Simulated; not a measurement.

Input and command of a plane-wave DFT calculation:

```yaml
crystal:
  lattice:
    - [-2.0340678337, 2.0340678337, 6.6950331461]
    - [2.0340678337, -2.0340678337, 6.6950331461]
    - [2.0340678337, 2.0340678337, -6.6950331461]
  atoms:
    - { symbol: Ba, position: [0.0, 0.0, 0.0] }
    - { symbol: Zn, position: [0.25, 0.75, 0.5] }
    - { symbol: Zn, position: [0.75, 0.25, 0.5] }
    - { symbol: P, position: [0.6396294146, 0.6396294146, 0.0] }
    - { symbol: P, position: [0.3603705854, 0.3603705854, 0.0] }
basis:
  ecutwfc: 420
kpoints:
  mp_grid: { grid: [12, 12, 12] }
hamiltonian:
  xc: pbe
scf:
  occupations: { method: gaussian, width: 0.1 }
output:
  forces: true
  stress: true
  eigenvalues: true
relax:
  adjacent_minimum: "off"
  f_tol: 0.01
  max_steps: 30
  cell: { stress_tol: 0.1, fix: [volume] }
```

```bash
dft run input.yaml --threads 1 --pin off --max-ram 2560MiB --backend cpu --events-out ev --progress --plain --runs-dir out
```

Processor: Intel(R) Xeon(R) 6975P-C (Granite Rapids), 1 thread, on a host shared with other jobs.

Q: How long does it run, and how much memory does it take?

A: About 69 s, peak memory 0.74 GiB. It solves 27 bands at 163 k points (after reduction by symmetry) with about 2211 plane waves, in 26 SCF iterations over 4 ionic steps.
